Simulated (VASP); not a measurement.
A run of VASP 6.6.1:

Contents of INCAR:

```
SYSTEM = Ba2ZrO4
PREC = Normal
ENCUT = 520
EDIFF = 1E-4
ISMEAR = 0
SIGMA = 0.15
LREAL = Auto
LASPH = .TRUE.
NELM = 60
ALGO = Fast
ISIF = 3
LWAVE = .FALSE.
LCHARG = .FALSE.
GGA = PE
IBRION = 2
NSW = 24
EDIFFG = -0.08
```

The input KPOINTS:

```
Automatic mesh
0
G
  3 3 3
  0 0 0
```

The input POSCAR:

```
Ba2ZrO4
1.0
    2.9450000000     -6.8000000000      0.0000000000
    2.9450000000      6.8000000000      0.0000000000
    0.0000000000      0.0000000000      5.9500000000
Ba Zr O
4 2 8
Direct
    0.8570000000      0.1430000000      0.4930000000
    0.3570000000      0.6430000000      0.0070000000
    0.6430000000      0.3570000000      0.9930000000
    0.1430000000      0.8570000000      0.5070000000
    0.0000000000      0.0000000000      0.0000000000
    0.5000000000      0.5000000000      0.5000000000
    0.2570000000      0.2430000000      0.7500000000
    0.7570000000      0.7430000000      0.7500000000
    0.2430000000      0.2570000000      0.2500000000
    0.7430000000      0.7570000000      0.2500000000
    0.8430000000      0.1570000000      0.0300000000
    0.3430000000      0.6570000000      0.4700000000
    0.6570000000      0.3430000000      0.5300000000
    0.1570000000      0.8430000000      0.9700000000
```

Potentials or basis: VASP PAW PBE potentials, release 64 (Ba_sv, Zr_sv, O).

The run is started by

```sh
$ cat potpaw_PBE.64/Ba_sv/POTCAR potpaw_PBE.64/Zr_sv/POTCAR potpaw_PBE.64/O/POTCAR > POTCAR
$ mpirun -np 4 vasp_std > vasp.out
```

Hardware: 4 MPI ranks on Intel(R) Xeon(R) Platinum 8259CL CPU @ 2.50GHz (Skylake/Cascade Lake), with other jobs on the host.

Q: Estimate the wall time of this run.

A: Wall time 2.6 min on 4 MPI ranks on Intel(R) Xeon(R) Platinum 8259CL CPU @ 2.50GHz (Skylake/Cascade Lake), on a shared host, peak memory 0.17 GiB a rank. Counts: scf iterations 72, k points 8, ion steps 10.
